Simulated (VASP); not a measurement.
Set up this calculation in VASP 6.6.1, as the native input.

- Task: single point
- Functional: PBE
- Potentials or basis: VASP PAW PBE potentials, release 64 (H, B)
- Cutoff: 520 eV
- k mesh: 4 × 3 × 4, shifted
- Occupations: fermi-dirac, width 0.1 eV
- Spin: collinear spin, zero start
- Starting moments: [0.0, 0.0, 0.0, 0.0, 0.0, 0.0, 0.0, 0.0, 0.0, 0.0, 0.0, 0.0, 0.0, 0.0, 0.0, 0.0] μB
- Dipole correction: no
- Further INCAR settings: LREAL = Auto; ALGO = Normal; EDIFF = 1e-06; NBANDS = 30

The structure of BH3 lies in POSCAR:

```
BH3
1.0
    4.5362480000     -0.0016840000      0.0595950000
   -0.0024860000      6.7146460000     -0.1206210000
   -1.5019310000     -0.1022870000      5.3155660000
H B
12 4
Direct
    0.2086710000      0.5078220000      0.7956500000
    0.3070250000      0.9973810000      0.6864300000
    0.8038960000      0.5091020000      0.1882880000
    0.7022140000      0.9913700000      0.3082710000
    0.1156800000      0.3794910000      0.4704260000
    0.3866300000      0.8747440000      0.0245760000
    0.8704340000      0.6229610000      0.5264310000
    0.6203980000      0.1298310000      0.9872700000
    0.7941200000      0.3392560000      0.6607360000
    0.6985960000      0.8629510000      0.8232790000
    0.2109450000      0.6436100000      0.3276050000
    0.3104770000      0.1410700000      0.1735220000
    0.0046030000      0.4678030000      0.6322840000
    0.4769690000      0.9549240000      0.8442770000
    0.9988420000      0.5394650000      0.3705980000
    0.5090210000      0.0439170000      0.1470660000
```

The cell was built by a generator and needn't be a form met in nature.

The input as run:

INCAR

```
SYSTEM = BH3
ALGO = Normal ; EDIFF = 1E-6
ENCUT = 520 ; GGA = PE
ISIF = 2 ; ISMEAR = -1
ISPIN = 2 ; LASPH = .TRUE.
LCHARG = .FALSE. ; LORBIT = 11
LREAL = Auto ; LWAVE = .FALSE.
MAGMOM = 0 0 0 0 0 0 0 0 0 0 0 0 0 0 0 0 ; NBANDS = 30
NELM = 150 ; PREC = Accurate
SIGMA = 0.1
```

KPOINTS

```
Automatic mesh
0
Gamma
  4 3 4
  0 0 0.5
```

Potentials or basis: VASP PAW PBE potentials, release 64 (H, B).

Launch:

```sh
$ cat potpaw_PBE.64/H/POTCAR potpaw_PBE.64/B/POTCAR > POTCAR
$ mpirun -np 1 vasp_std > vasp.out
```

Results of the run:

```
Pressure                                              : 4.6 GPa
Largest force                                         : 5.447 eV/Å
Band gap on the k mesh                                : 4.91 eV, indirect (least direct gap 5.07 eV)
Net moment                                            : 0.00 μB per cell
Valence electrons inside the program's atomic spheres : H 0.68, 0.75, 0.66, 0.67, 0.64, 0.62, 0.60, 0.56; B 2.17, 2.13, 2.19, 2.15
```

Caveat: forces of over 1 eV/Å show positions far from the minimum, so gaps and moduli don't describe the material at rest.

Run time: 2.2 min on 1 thread of Intel(R) Xeon(R) 6975P-C (Granite Rapids) (shared host), peak memory 0.38 GiB.
